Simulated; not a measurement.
Energy ranking of Sc₂AlAs₃ structures

Computed with DFT PBE, scalar-relativistic, plane waves, PAW. All cells share a 420 eV cutoff and Γ-centred k meshes spaced at most about 0.3 Å⁻¹ (about 0.25 or finer for metals, 2π included). Spin is collinear in cells that carry moments; the others ran without spin or lost their moments.

The zero of energy is the elements' standard structures at the same level; no fitted shifts are applied.

Temperature and zero-point effects are left out. Larger cells and other orderings weren't all tried, so the list isn't exhaustive. The reference form of As is held partly by dispersion forces, which this level lacks. The magnetic state reached may not be the lowest.

Invented guesses were relaxed alike, and ends that match in structure, energy and magnetic state were merged. ΔE counts from the first row. Coordination counts As atoms around Al and Sc (those within 1.25 times the shortest such distance or 1.15 times the sum of covalent radii, 1.27 where that leaves under three; a plus sign parts nearer from farther groups; the shortest distance is added where it exceeds 1.18 times the sum of covalent radii). The ends were matched against large subsets of the Crystallography Open Database and the Materials Project, so a missing match doesn't prove that a structure is unreported.

```csv
#,reached from,type and space group,atoms,Å³/atom,coordination,ΔE (meV/atom),gap on mesh (eV),moments,in databases
1,Hf2CuSb3 type (P-4m2),P-4m2 (No. 115),6,19.3,"Sc 5+2, Al 4+4",0,0.00,none,no match
2,NdAl2Pt3 type (P6/mmm),P6/mmm (No. 191),6,21.5,"Sc 6, Al 12 from 3.6 Å",257,0.00,none,no match
3,random cell,P6/mmm (No. 191),6,20.3,"Sc 5, Al 8",489,0.00,"parallel, 0.5 μB",no match
4,random cell,P4/mmm (No. 123),6,32.7,"Sc 1+4, Al 4",542,0.00,none,no match
5,random cell,P-6m2 (No. 187),6,23.4,"Sc 6, Al 6 from 3.3 Å",760,0.00,none,no match
6,random cell,P6/mmm (No. 191),6,21.6,"Sc 2, Al 2",819,0.00,none,no match
```

The lowest: Space group P-4m2 (No. 115), tetragonal, a = 3.834 Å, c = 7.878 Å. Sc is surrounded by 5 As at 2.72–2.79 Å, 2 Al at 3.11 Å and 2 As at 3.11 Å; Al is surrounded by 4 As at 2.71 Å, 4 Sc at 3.11 Å and 4 As at 3.26 Å; As on a site of symmetry -4m2 has 4 Al at 2.71 Å, 4 Sc at 3.11 Å and 4 As at 3.26 Å; around As on a site of symmetry 2mm lie 5 Sc at 2.72–2.79 Å, 2 Al at 3.26 Å and 2 As at 3.26 Å. Its energy over the elements is −0.77 eV/atom. A negative formation energy is needed for stability but isn't enough: competing phases decide. An observed structure of this formula, if there is one, may be missing.

```cif
data_structure
_symmetry_space_group_name_H-M 'P 1'
_symmetry_Int_Tables_number 1
_cell_length_a 3.8337
_cell_length_b 3.8337
_cell_length_c 7.8777
_cell_angle_alpha 90.000
_cell_angle_beta 90.000
_cell_angle_gamma 90.000
_cell_volume 115.78
loop_
_atom_site_label
_atom_site_type_symbol
_atom_site_fract_x
_atom_site_fract_y
_atom_site_fract_z
_atom_site_occupancy
Sc1 Sc 0.00000 0.50000 0.68922 1
Sc2 Sc 0.50000 0.00000 0.31078 1
Al1 Al 0.00000 0.00000 0.00000 1
As1 As 0.50000 0.50000 0.00000 1
As2 As 0.00000 0.50000 0.33497 1
As3 As 0.50000 0.00000 0.66503 1
```

The second: Space group P6/mmm (No. 191), hexagonal, a = 5.996 Å, c = 4.151 Å. Around Sc lie 6 As at 2.70 Å, 3 Sc at 3.46 Å and 3 Al at 3.46 Å; around Al lie 6 Sc at 3.46 Å and 12 As at 3.65 Å; As is surrounded by 4 Sc at 2.70 Å, 4 As at 3.00 Å and 4 Al at 3.65 Å. Counting As atoms around Al and Sc, the first has Sc 5+2, Al 4+4 and the second has Sc 6, Al 12 from 3.6 Å. Cells relaxed within their symmetry can be saddle points. Some structure types and database cells were kept out of the candidates from the start, so a known form may be missing.
